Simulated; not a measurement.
All numbers below come from an electronic-structure code, DFT PBE, scalar-relativistic, plane waves, PAW. All cells share a 420 eV cutoff and Γ-centred k meshes spaced at most about 0.3 Å⁻¹ (about 0.25 or finer for metals, 2π included). No spin polarisation.

Temperature and zero-point effects are left out.

Compare these two cells of Ti2As2Se, each relaxed at this level.

A.

```xyz
10
Lattice="7.0816 0.0000 0.0000 0.0000 7.0816 0.0000 0.0000 0.0000 3.4606" Properties=species:S:1:pos:R:3 pbc="T T T"
Ti    1.1092    4.6500    0.0000
Ti    4.6500    5.9724    0.0000
Ti    5.9724    2.4316    0.0000
Ti    2.4316    1.1092    0.0000
As    2.5791    6.1199    1.7303
As    6.1199    4.5024    1.7303
As    0.9616    2.5791    1.7303
As    4.5024    0.9616    1.7303
Se    3.5408    3.5408    0.0000
Se    0.0000    0.0000    0.0000
```

B.

```xyz
5
Lattice="1.7844 1.0302 8.9371 -1.7844 1.0302 8.9371 0.0000 -2.0604 8.9371" Properties=species:S:1:pos:R:3 pbc="T T T"
Ti    0.0000    0.0000   10.6347
Ti    0.0000    0.0000   16.1766
As    0.0000    0.0000    5.7626
As    0.0000    0.0000   21.0487
Se    0.0000    0.0000    0.0000
```

Question: Which form is favoured at zero pressure, and by what margin per atom?

Answer: A is lower, by 121 meV/atom. A has space group P4/mbm (No. 127), 17.4 Å³/atom and no gap on its mesh; B has space group R-3m (No. 166), 19.7 Å³/atom and no gap. Counting As or Se atoms around Ti (for each partner element, those within 1.25 times its shortest distance or 1.15 times the sum of covalent radii, where it is the nearest in units of that sum or under 1.3), A has Ti 8 and B has Ti 6. In A, around Ti lie 2 Se at 2.67 Å and 6 As at 2.70 Å; around As lie 6 Ti at 2.70 Å, 1 As at 2.72 Å and 4 Se at 3.25 Å; around Se lie 4 Ti at 2.67 Å, 8 As at 3.25 Å and 2 Se at 3.46 Å. In B, Ti has 3 As at 2.54 Å and 3 Se at 2.67 Å; As is surrounded by 3 Ti at 2.54 Å; Se is surrounded by 6 Ti at 2.67 Å. Both come from invented guesses.

Cells relaxed within their symmetry can be saddle points.
